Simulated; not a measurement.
# GdIn (CsCl type): zero-pressure volume and bulk modulus with r²SCAN

An exercise on one series of results from a longer session: the logs are not shown, and one member is left open.

Method: DFT r²SCAN with U = 4 eV on Gd 4f, scalar-relativistic, plane waves, PAW.

2 further runs of the same task are left out: 1 that didn't finish, 1 set aside as unsound or not needed.

**The structure to begin with**

The structure is cubic, space group Pm-3m (No. 221). Conventional cell: a = 3.830 Å, b = 3.830 Å, c = 3.830 Å, α = 90.00°, β = 90.00°, γ = 90.00°. Gd (site symmetry m-3m) is surrounded by 8 In at 3.32 Å. In (site symmetry m-3m) is surrounded by 8 Gd at 3.32 Å.

Coordinates:

```cif
data_structure
_symmetry_space_group_name_H-M 'Pm-3m'
_symmetry_Int_Tables_number 221
_cell_length_a 3.8300
_cell_length_b 3.8300
_cell_length_c 3.8300
_cell_angle_alpha 90.000
_cell_angle_beta 90.000
_cell_angle_gamma 90.000
_cell_volume 56.18
loop_
_atom_site_label
_atom_site_type_symbol
_atom_site_symmetry_multiplicity
_atom_site_Wyckoff_symbol
_atom_site_fract_x
_atom_site_fract_y
_atom_site_fract_z
_atom_site_occupancy
Gd1 Gd 1 a 0.00000 0.00000 0.00000 1
In1 In 1 b 0.50000 0.50000 0.50000 1
```

At PBE+U (U_eff = 6 eV on Gd 4f), an earlier run found -0.67 GPa for this cell of 28.091 Å³/atom (8×8×8 mesh), no gap, moments in the atoms' spheres Gd 7.24 μB.

Set-up of the first run:

File input.yaml:

```yaml
crystal:
  lattice:
    - [3.829998023, 0.0, 0.0]
    - [0.0, 3.829998023, 0.0]
    - [0.0, 0.0, 3.829998023]
  atoms:
    - { symbol: Gd, position: [0.0, 0.0, 0.0], spin: 7.96 }
    - { symbol: In, position: [0.5, 0.5, 0.5] }
basis:
  ecutwfc: 500
  ecutrho_ratio: 4
kpoints:
  mp_grid: { grid: [8, 8, 8] }
hamiltonian:
  xc: r2scan
  hubbard: { sites: [{ species: Gd, l: f, u_eff: 4.0 }] }
scf:
  occupations: { method: gaussian, width: 0.05 }
  lower_state_search: "off"
output:
  forces: true
  stress: true
  eigenvalues: true
  populations: true
  hubbard: { sites: [{ species: Gd, l: f }] }
magnetization:
  spin_polarized: true
checkpoint:
  read: start.run
  write: ck
  compress: false
  write_wavefunctions: false
  write_every: 100000
```

start.run holds the state of a PBE+U run on this cell.

Command:

```sh
$ dft run input.yaml --threads 4 --pin off --max-ram 6144MiB --backend cpu --events-out ev --progress --plain --runs-dir out
```

Steps of the session up to this table: At the given cell; Stepping to 27.851 Å³/atom; Stepping to 27.472 Å³/atom; Volume × 0.98 of the new zero; Volume × 1.02 of the new zero; Volume × 0.96 of the new zero; Volume × 1.04 of the new zero.

One of the session's tables, all rows but one given; the rest of the session is left out.

It belongs to the step «Energy and pressure against volume». 

| volume (Å³/atom) | energy (meV/atom) | pressure (GPa) |
| --- | --- | --- |
| 26.373 | 8.74 | 2.58 |
| 26.923 | ? | ? |
| 27.472 | 0.00 | 0.00 |
| 28.022 | 1.98 | -1.15 |
| 28.571 | 7.70 | -2.17 |

**Question.** Estimate the row for volume (Å³/atom) = 26.923.

Worked estimate for «energy (meV/atom)». A straight line through the neighbours (26.373, 8.74) and (27.472, 0.00) gives 8.74 + (0.00 − 8.74) × (26.923 − 26.373) / (27.472 − 26.373) = 4.37; a parabola fitted to 3 rows on both sides gives 2.25.

**Answer.** energy (meV/atom): 2.16; pressure (GPa): 1.24. In «energy (meV/atom)» the line misses by +2.21 and the parabola by +0.09.

To keep in mind: Warnings in the runs' records: filled band counts differ across k points, stability check not made.

Wall-clock times with 2 atoms in the input, where recorded: PBE+U single point, 4.7 s; r2SCAN+U single point (7 runs), 13 to 18 s each. They ran on 4 threads of Intel Xeon Platinum 8259CL (Skylake/Cascade Lake). Each time covers all that its run computed. The hosts were shared with other jobs. The program was a development build.
